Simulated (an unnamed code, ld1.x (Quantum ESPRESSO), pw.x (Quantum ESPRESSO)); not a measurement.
## H (Z = 1): does the ultrasoft potential hold in the solid?

- Element: H
- Generator: ld1.x (Quantum ESPRESSO) 7.5
- Type: ultrasoft
- Functional: LDA (PW92)
- Relativity: scalar-relativistic
- Frozen core: none
- Valence charge: 1
- Reference configuration: 1s0.5 (charge +0.5)
- Partial waves: 1s (bound): rcut 1.10, rcutus 1.30 bohr; 1s channel at -0.15 Ry: rcut 1.10, rcutus 1.30 bohr; 2p channel at 0.15 Ry: rc 1.30 bohr
- Local potential: the p channel
- Core correction: none
- Augmentation charge: built from norm-conserving waves at rcut, not smoothed further

Crystal test: sc H in pw.x 7.5, no spin, 18³ k-points, Fermi–Dirac smearing 0.01 Ry, cutoffs 40/600 Ry. The reference is all-electron LAPW (unnamed code) with the same functional, mesh and smearing; V0 and B0 come from Birch–Murnaghan fits to the pressures at five volumes. Errors are pseudo minus all-electron; Δ is the rms difference of the E(V) curves that follow from these fits, minima aligned, over ±6 % about the mean V0. Mesh and smearing are coarse, so the numbers serve the comparison and aren't converged zero-temperature values; the lattice is a test structure that the element need not adopt.

```csv
V (Å³/atom),P all-electron (GPa),P pseudo (GPa)
2.841,7.52,7.33
2.915,4.24,4.06
2.990,1.28,1.12
3.065,-1.38,-1.53
3.139,-3.78,-3.92
```

All-electron: a0 = 1.446 Å (V0 = 3.02 Å³/atom), B0 = 108.1 GPa.

Pseudopotential: mean pressure error (GPa): -0.16; a0 (Å): 1.446; a0 error (%): -0.05; B0 error (%): -0.0; Δ (meV/atom): 0.1.

Question: At the middle volume, how do free energy and pressure move when the wave cutoff is lowered (ecutrho held at 600 Ry)?

Answer:

```json
{"cutoff (Ry)": "18", "shift of F (meV/atom)": "+34.3", "shift of P (GPa)": "-5.51"}
{"cutoff (Ry)": "24", "shift of F (meV/atom)": "+7.8", "shift of P (GPa)": "-1.90"}
{"cutoff (Ry)": "32", "shift of F (meV/atom)": "+0.7", "shift of P (GPa)": "-0.25"}
```

The run at the middle volume (220 k-points, 5 iterations) took about 1.1 s on one core of a shared host (Neoverse-V1, 32 threads, 247 GiB, load 18).
